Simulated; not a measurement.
Relaxing Pb

Level of theory: DFT PBE, scalar-relativistic, plane waves, PAW. Cutoff 420 eV, Γ-centred k mesh, Gaussian smearing, no spin polarisation in the final step.

The start is a random cell of Pb without symmetry, drawn with lower limits on the distances.

```
Pb
1.0
     5.52757    0.00000    0.00000
    -1.79086    5.18752    0.00000
     2.46171    1.62236    5.22153
Pb
4
Direct
  0.05058 0.69766 0.07232
  0.76038 0.37698 0.47523
  0.57998 0.69293 0.17291
  0.37367 0.18423 0.31739
```

Steps on the 4×4×4 mesh (4 atoms). 12 of 13 steps are shown, and the free energy counts from the last. Trial steps that were taken back and renewals of the plane-wave basis can be among the rows.

| step | ΔF (meV/atom) | V (Å³/atom) | P (GPa) | largest force component (eV/Å) |
| --- | --- | --- | --- | --- |
| 1 | 1973.3 | 37.43 | 23.98 | 10.719 |
| 2 | 753.8 | 38.87 | 7.96 | 3.189 |
| 3 | 477.4 | 38.22 | 3.79 | 2.085 |
| 4 | 303.8 | 37.57 | 0.95 | 1.238 |
| 5 | 193.9 | 36.30 | -0.54 | 0.772 |
| 6 | 109.7 | 34.54 | -0.90 | 0.425 |
| 8 | 26.2 | 31.95 | 0.58 | 0.107 |
| 9 | 23.3 | 31.56 | 1.19 | 0.410 |
| 10 | 2.8 | 31.87 | 0.43 | 0.031 |
| 11 | 1.8 | 32.37 | -0.18 | 0.025 |
| 12 | 0.6 | 32.22 | 0.00 | 0.005 |
| 13 | 0.0 | 32.22 | 0.04 | 0.005 |

Steps on the 18×18×22 mesh (1 atom). 4 of 7 steps are shown, and the free energy counts from the last.

```tsv
step	ΔF (meV/atom)	V (Å³/atom)	P (GPa)
1	3.2	32.22	-0.20
2	1.8	32.08	-0.04
3	0.4	32.12	-0.12
7	0.0	32.00	0.00
```

The cell was then made exact in the group found at 0.06 Å. A final relaxation ran on a 18×18×22 mesh. The relaxed crystal, Fm-3m (No. 225):

```
Pb
1.0
     0.00000    2.51983    2.51983
     2.51983    0.00000    2.51983
     2.51983    2.51983    0.00000
Pb
1
Direct
  0.50000 0.50000 0.50000
```

```
Volume per atom          : 32.00 Å³
Density                  : 10.75 g/cm³
Gap on the 18×18×22 mesh : 0 eV (a metal)
```

The final run used a 18×18×22 mesh on its 1-atom cell and 0.10 eV smearing. Spin–orbit coupling is left out.

A structure relaxed within its symmetry needn't be a true minimum.

Cost: of two timed runs behind this (PBE cell relaxation), the shorter took 29 s of wall time and the longer 39 s, on 4 threads (processor not recorded). The program was a development build.
